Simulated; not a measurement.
Computed with an electronic-structure code (plane waves, PAW, 600 eV cutoff): PBEsol, scalar-relativistic, no spin polarisation, Γ-centred 10×10×10 mesh, 0.05 eV Gaussian smearing. The datasets are the program's generated set soft_2.

The calculation on X2HN, where X is one element, gave:

| Quantity | Value |
| --- | --- |
| Space group | R-3m (No. 166) |
| Conventional cell | a = 4.064 Å, b = 4.064 Å, c = 21.074 Å, α = 90.00°, β = 90.00°, γ = 120.00° |
| Volume | 25.12 Å³/atom |
| Band gap | 0.78 eV |
| Smallest direct gap | 1.09 eV |
| Formation energy from the elements (0 K, uncorrected) | -0.39 eV/atom |

Sites: X on 6c, H on 3a, N on 3b.

Task: Which element is X?
A. Ra
B. Th
C. Fr
D. Ac

Result: A. X is Ra, so the compound is Ra2HN.

The structure was built from a prototype; whether the compound forms in it isn't claimed.

Kohn–Sham gaps of semilocal functionals lie under measured ones, often by a third or more. These numbers lack spin–orbit coupling.

The PBEsol single point behind this (4 atoms in its input) took 54 s (wall time) on 4 threads (processor not recorded). Launch command: `dft run input.yaml --threads 4 --pin off --max-ram 4096MiB --backend cpu --events-out ev --progress --plain --runs-dir out`. The program was a development build.
